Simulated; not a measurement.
Crystal: ClO, rock salt type, 2 atoms in the cell.

The calculation used r²SCAN, all-electron LAPW, point nucleus.

k-mesh 12×12×12 Γ-centred; Fermi–Dirac smearing of 0.1 eV; no spin polarisation.

The fit to the energies gives V₀ = 13.147 Å³/atom (a₀ = 4.720 Å), B₀ = 99.4 GPa, B₀′ = 4.96.

(1) What pressure does the program print at V = 13.613 Å³/atom, and how far above the lowest computed point (V = 13.209 Å³/atom) does the energy lie?

## Answers

(1) -3.18 GPa and 4.71 meV/atom. All points:

```
V (Å³/atom)   a (Å)  E − E(min) (meV/atom)  P (GPa)
     12.400  4.6292                  14.68     6.72
     12.805  4.6790                   2.82     2.80
     13.209  4.7277                   0.00    -0.47
     13.613  4.7755                   4.71    -3.18
     14.018  4.8223                  15.68    -5.44
```

This cubic structure is a model: it isn't the usual form of the substance at ambient conditions, and such phases are metastable or hypothetical. The k-mesh is modest, so these values aren't fully converged in k. Spin polarisation is left out, and a magnetic state may lie lower.
